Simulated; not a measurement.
# GaAs: the cost of one run

Program: an electronic-structure code. Level of theory: DFT PBE, scalar-relativistic, plane waves, PAW, and further levels as typed in the inputs. These are calculated values, not measurements.

### Step 1. The structure to begin with

Symmetry: R3m, No. 160, trigonal system. Conventional cell: a = 4.015 Å, b = 4.015 Å, c = 9.900 Å, α = 90.00°, β = 90.00°, γ = 120.00°. Around Ga (site symmetry 3m) lie 4 As at 2.46 to 2.48 Å. As (site symmetry 3m) is surrounded by 4 Ga at 2.46 to 2.48 Å.

Structure file:

```xyz
2
Lattice="0.0126 2.8516 2.8516 2.8516 0.0126 2.8516 2.8516 2.8516 0.0126" Properties=species:S:1:pos:R:3 pbc="T T T"
Ga    0.0000    0.0000    0.0000
As    1.4290    1.4290    1.4290
```

### Step 2. Relaxing the atoms: GaAs, no spin

Contents of input.yaml:

```yaml
crystal:
  lattice:
    - [0.0125622221, 2.8516244445, 2.8516244445]
    - [2.8516244445, 0.0125622221, 2.8516244445]
    - [2.8516244445, 2.8516244445, 0.0125622221]
  atoms:
    - { symbol: Ga, position: [0.0, 0.0, 0.0] }
    - { symbol: As, position: [0.25, 0.25, 0.25] }
scf:
  occupations: { method: gaussian, width: 0.01 }
output:
  forces: true
  stress: true
hamiltonian:
  xc: pbe
kpoints:
  mp_grid: { grid: [8, 8, 8] }
relax:
  f_tol: 0.001
```

Started as:

```
dft run input.yaml --threads 8 --pin off --max-ram 16384MiB --backend cpu --events-out ev --progress --plain --runs-dir out
```

**Question.** How long does this run take on 8 threads of Arm Neoverse N1, shared host, and how much memory does it need?

About 3.9 s, with a peak of 0.45 GiB.
